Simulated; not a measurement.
Electric field gradients in Ta2O5 at a changed volume

The cell is a COD entry, relaxed with PBE at fixed cell and then changed (volume scaled by 0.94, ions relaxed).

```
Ta O
1.0
     3.60194    0.00000    0.00000
     0.00000    6.09009    0.00000
     0.00000    0.00000    7.63489
Ta O
4 10
Cartesian
  1.8010 3.0450 3.8174
  1.8010 3.0450 0.0000
  0.0000 0.0000 3.8174
  0.0000 0.0000 0.0000
  3.6019 4.1251 3.8174
  0.0000 1.9649 3.8174
  0.0000 4.1251 0.0000
  3.6019 1.9649 0.0000
  1.8010 3.0450 5.7262
  1.8010 3.0450 1.9087
  1.8010 0.0000 3.8174
  1.8010 0.0000 0.0000
  0.0000 0.0000 5.7262
  0.0000 0.0000 1.9087
```

Sites (sets of like atoms) are named by element and the number of their first atom in this list.

Computed with an electronic-structure code: DFT, PBE, plane waves and PAW, scalar-relativistic, 420 eV cutoff, Γ-centred 7×4×3 k-points, Fermi–Dirac smearing 0.02 eV.

V_zz is the principal component of the electric field gradient with the largest magnitude, η = (V_xx − V_yy)/V_zz and C_Q = eQV_zz/h. Directions are in the Cartesian axes of the cell vectors above, for the atom listed; none is given where the gradient is under 0.02 or η is above 0.95.

| site | first atom | first shell | V_zz (10²¹ V/m²) | η | direction of V_zz (x, y, z) |
| --- | --- | --- | --- | --- | --- |
| Ta1 | 1 | 6 O at 1.91–2.10 Å | 78.6 | 0.75 | 0.00 1.00 0.00 |
| Ta3 | 3 | 6 O at 1.80–1.96 Å | 53.5 | 0.95 | – |
| O5 | 5 | 3 Ta at 1.96–2.10 Å | 6.08 | 0.37 | 1.00 0.00 0.00 |
| O9 | 9 | 2 Ta at 1.91 Å, angle 180° | 2.84 | 0.55 | 0.00 1.00 0.00 |
| O11 | 11 | 2 Ta at 1.80 Å, angle 180° | 7.61 | 0.27 | 0.00 1.00 0.00 |
| O13 | 13 | 2 Ta at 1.91 Å, angle 180° | 1.97 | 0.90 | 0.00 1.00 0.00 |

This high-symmetry form of Ta2O5 is unstable when cold, to bending of the straight metal–oxygen–metal chains of this idealised model. The symmetry of the cell holds that distortion back, wholly or in part, and it would change the field gradients, the more the larger the distortion. Without spin–orbit coupling the gradients at and beside Ta can be off by some per cent, at some sites by more. With these PAW files V_zz is typically within 2 to 3 % of all-electron values, but misses above 10 % occur on Ta. At this changed cell the PBE pressure is 27 GPa. Where η is near 1 the sign of V_zz means little.

The relaxation (4 steps) took 17 s of wall time (62 s of CPU time) and 0.71 GiB at its peak, on 4 threads of Arm Neoverse V1 (aarch64; 8 cores open to the job, memory cap 8.0 GiB, no GPU), a shared host with a load of 0.3 a core.
